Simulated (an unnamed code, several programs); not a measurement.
B₂SbAs as one 4-atom ordering (P-4m2) on the zincblende lattice, relaxed with r2SCAN in the unnamed code (plane waves, PAW): the symmetry is P-4m2 (No. 115, tetragonal); conventional cell a = 3.547 Å, c = 5.034 Å, 15.83 Å³ an atom. Around As lie 4 B at 2.12 Å; around B lie 2 As at 2.12 Å and 2 Sb at 2.23 Å; around Sb lie 4 B at 2.23 Å. The cell was then scaled with its shape and fractional coordinates held, which makes it stiffer than a relaxed compression. All values are calculated for a non-magnetic cell, which may be hypothetical.

| V (Å³/atom) | E (meV/atom) |
| --- | --- |
| 14.885 | 23.73 |
| 15.835 | 0.00 |
| 16.310 | 5.07 |
| 16.785 | 19.29 |

Q: Pass a cubic E = c₀ + c₁u + c₂u² + c₃u³, with u = V − 15.954 Å³, through these points.

A: c₀ = 0.32, c₁ = +5.482, c₂ = 22.943, c₃ = -2.4960 (meV and Å³).

Q: Where is the minimum, and what bulk modulus follows?

A: dE/du = 0 at u = -0.117, so V₀ = 15.84 Å³. B = V₀ d²E/dV² = 15.84 × (2c₂ + 6c₃u) = 15.84 × 47.641 = 754 meV/Å³, and 1 meV/Å³ is 0.16022 GPa: 121 GPa. A third-order Birch-Murnaghan fit to all five points gives 15.83 Å³ and 120 GPa.

Q: Predict the energy and the pressure at the withheld volume, 15.360 Å³.

A: With u = -0.594: E ≈ 5.68 meV and P = −dE/dV ≈ +3.91 GPa. The run gives 5.62 meV and, from its stress, +3.89 GPa.

Cost: 5 of the runs behind this (r2SCAN single point; inputs of 4 atoms) needed 5.9 to 6.5 s of wall time each (median 6.3 s), on 2 threads of Arm Neoverse V1. Launch command: `dft run input.yaml --threads 2 --pin off --max-ram 2764MiB --backend cpu --events-out ev --progress --plain --runs-dir out`. The hosts were shared with other jobs. The unnamed code was a development build.
